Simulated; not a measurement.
Method: DFT PBE, scalar-relativistic, plane waves, PAW. All cells share a 420 eV cutoff and Γ-centred k meshes spaced at most about 0.3 Å⁻¹ (about 0.25 or finer for metals, 2π included). No spin polarisation.

All energies are static (0 K, no zero-point motion).

Question: Order these relaxed structures of BaSn4Au by energy, lowest first, with the energy over the lowest of them.
A.

```
CELL_PARAMETERS angstrom
4.54448 0.00000 0.00000
0.00000 4.54448 0.00000
0.00000 0.00000 9.30131
ATOMIC_POSITIONS crystal
Ba 0.50000 0.50000 0.00000
Sn 0.00000 0.50000 0.30566
Sn 0.50000 0.00000 0.30566
Sn 0.00000 0.50000 0.69434
Sn 0.50000 0.00000 0.69434
Au 0.00000 0.00000 0.50000
```

B.

```
CELL_PARAMETERS angstrom
0.00000 4.47102 4.47102
4.47102 0.00000 4.47102
4.47102 4.47102 0.00000
ATOMIC_POSITIONS crystal
Ba 0.75000 0.75000 0.75000
Sn 0.37406 0.87784 0.37406
Sn 0.37406 0.37406 0.37406
Sn 0.87784 0.37406 0.37406
Sn 0.37406 0.37406 0.87784
Au 0.00000 0.00000 0.00000
```

C.

```
CELL_PARAMETERS angstrom
5.32020 0.00000 0.00000
-2.66010 4.60743 0.00000
0.00000 0.00000 7.11182
ATOMIC_POSITIONS crystal
Ba 0.00000 0.00000 0.00000
Sn 0.33333 0.66667 0.70358
Sn 0.33333 0.66667 0.29642
Sn 0.66667 0.33333 0.70358
Sn 0.66667 0.33333 0.29642
Au 0.00000 0.00000 0.50000
```

D.

```
CELL_PARAMETERS angstrom
5.22971 0.00000 0.00000
-2.61486 4.52906 0.00000
0.00000 0.00000 12.08936
ATOMIC_POSITIONS crystal
Ba 0.00000 0.00000 0.00000
Sn 0.00000 0.00000 0.71985
Sn 0.00000 0.00000 0.28015
Sn 0.33333 0.66667 0.50000
Sn 0.66667 0.33333 0.50000
Au 0.00000 0.00000 0.50000
```

Answer: C (0 meV/atom), A (23 meV/atom), B (135 meV/atom), D (670 meV/atom). Forms: C P6/mmm; A P4/mmm; B F-43m; D P6/mmm. Counting all near atoms (those within 1.25 times the shortest distance at each site; a plus sign parts nearer from farther groups; a slash parts the counts of unlike sites): C has Ba 14, Sn 4+3, Au 14; A has Ba 8+4, Sn 2+4+1, Au 8; B has Ba 16, Sn 6+6, Au 16; D has Ba 2, Sn 1/6, Au 2+6. All come from invented guesses.

The k mesh leaves some 4 meV/atom of noise in the energy of each metallic cell. These runs have no spin–orbit coupling, which can matter for Au. Cells relaxed within their symmetry can be saddle points. Some structure types and database cells were kept out of the candidates from the start, so a known form may be missing.
